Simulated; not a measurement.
# SrAl4 in the BaAl4-type structure

Method: PBE with spin–orbit coupling; two-component spinors; PAW, 420 eV, 10×10×10 k-mesh, Gaussian smearing of 0.05 eV. The datasets are the program's generated set soft_2.

```
CELL_PARAMETERS angstrom
-2.22984 2.22984 5.62780
2.22984 -2.22984 5.62780
2.22984 2.22984 -5.62780
ATOMIC_POSITIONS crystal
Sr 0.00000 0.00000 0.00000
Al 0.75000 0.25000 0.50000
Al 0.25000 0.75000 0.50000
Al 0.38382 0.38382 0.00000
Al 0.61618 0.61618 0.00000
```

The compound is reported in the structure type of the start.

The cell has space group I4/mmm (read at 0.01 Å). In it the stress is 0.00, 0.00, 0.00, 0.00, 0.00, 0.00 GPa and the largest force component 0.002 eV/Å. Each change below starts from this cell, without further relaxation. Stress is in GPa, positive in compression, in the order xx, yy, zz, yz, xz, xy; energies are counted from the cell above and are free energies with the smearing's entropy, which match forces and stress in a metal.

Problem. One atom was moved along a Cartesian axis, and these forces appeared. Which atom, and about how far?
```tsv
atom	Fx (eV/Å)	Fy	Fz
Sr1	0.025	0.000	0.000
Al2	-0.010	0.000	0.000
Al3	0.077	0.000	-0.002
Al4	-0.092	0.000	0.000
Al5	-0.001	0.000	0.002
```

Solution. Atom 4 (Al) is moved by 0.02 Å along x; the energy changes by 0.9 meV per cell.

Problem. A single strain component, atoms carried along, gave the stress -0.29, -0.29, -1.18, 0.00, 0.00, 0.00. Which component, and about how large?

Solution. An engineering strain of 1 % in zz; the energy changes by 4.2 meV per cell.

Timing: 3 timed runs behind this (inputs of 5 atoms) took 17 s to 3 min of wall time each, on 4 threads of Arm Neoverse V2. Launch command: `dft run input.yaml --threads 4 --pin off --max-ram 7168MiB --backend cpu --events-out ev --progress --plain --runs-dir out`. The hosts were shared, and the program was a development build.
